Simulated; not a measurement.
Computed with an electronic-structure code, DFT PBE, scalar-relativistic, plane waves, PAW. Settings: cutoff 420 eV, Γ-centred meshes spaced at most about 0.3 Å⁻¹, and about 0.25 Å⁻¹ or finer for metals (2π included), Gaussian smearing. No spin polarisation.

Each guess is relaxed in cell and atoms at zero pressure, on a coarse mesh first where it starts far from rest and then on a converged one. The steps can't lower the symmetry of the start, but it can rise. Energies are static (0 K, no zero-point motion).

Two unrelaxed guesses for Y2Be2N:

A.

```cif
data_structure
_symmetry_space_group_name_H-M 'P4/mmm'
_symmetry_Int_Tables_number 123
_cell_length_a 3.4140
_cell_length_b 3.4140
_cell_length_c 7.6655
_cell_angle_alpha 90.000
_cell_angle_beta 90.000
_cell_angle_gamma 90.000
_cell_volume 89.34
loop_
_atom_site_label
_atom_site_type_symbol
_atom_site_symmetry_multiplicity
_atom_site_Wyckoff_symbol
_atom_site_fract_x
_atom_site_fract_y
_atom_site_fract_z
_atom_site_occupancy
Y1 Y 2 g 0.00000 0.00000 0.22425 1
Be1 Be 2 h 0.50000 0.50000 0.15190 1
N1 N 1 b 0.00000 0.00000 0.50000 1
```

B.

```cif
data_structure
_symmetry_space_group_name_H-M 'Immm'
_symmetry_Int_Tables_number 71
_cell_length_a 4.0204
_cell_length_b 4.5676
_cell_length_c 4.7435
_cell_angle_alpha 90.000
_cell_angle_beta 90.000
_cell_angle_gamma 90.000
_cell_volume 87.11
loop_
_atom_site_label
_atom_site_type_symbol
_atom_site_symmetry_multiplicity
_atom_site_Wyckoff_symbol
_atom_site_fract_x
_atom_site_fract_y
_atom_site_fract_z
_atom_site_occupancy
Y1 Y 2 c 0.00000 0.00000 0.50000 1
Y2 Y 2 b 0.50000 0.00000 0.00000 1
Be1 Be 4 g 0.00000 0.78861 0.00000 1
N1 N 2 a 0.00000 0.00000 0.00000 1
```

Task: Where do they end, and which end is lower?

Result: B ends lower, by 1.20 eV/atom. A: P4/mmm at 17.9 Å³/atom → P4/mmm at 24.6 Å³/atom; B: Immm at 8.7 Å³/atom → I4/mmm at 16.6 Å³/atom. Counting Be or Y atoms around N (for each partner element, those within 1.25 times its shortest distance or 1.15 times the sum of covalent radii, where it is the nearest in units of that sum or under 1.3), the end of A has N 2 and the end of B has N 6. End of A. Conventional cell: a = 4.060 Å, c = 7.452 Å. Around Y lie 1 N at 1.98 Å, 4 Be at 2.97 Å, 1 Y at 3.49 Å, 5 Y at 3.96–4.06 Å and 4 Be at 3.97 Å; around Be lie 1 Be at 1.99 Å and 4 Y at 2.97 Å; N has 2 Y at 1.98 Å. End of B. Conventional cell: a = 4.823 Å, c = 7.130 Å. Y has 2 N at 2.41 Å, 4 Be at 2.90 Å, 4 Be at 3.10 Å and 6 Y at 3.41–3.57 Å; Be has 1 N at 1.61 Å, 4 Y at 2.90 Å and 4 Y at 3.10 Å; N is surrounded by 2 Be at 1.61 Å and 4 Y at 2.41 Å.

Ends held by symmetry can be saddle points. A magnetic state wasn't ruled out in cells without spin, among them I4/mmm, P4/mmm.
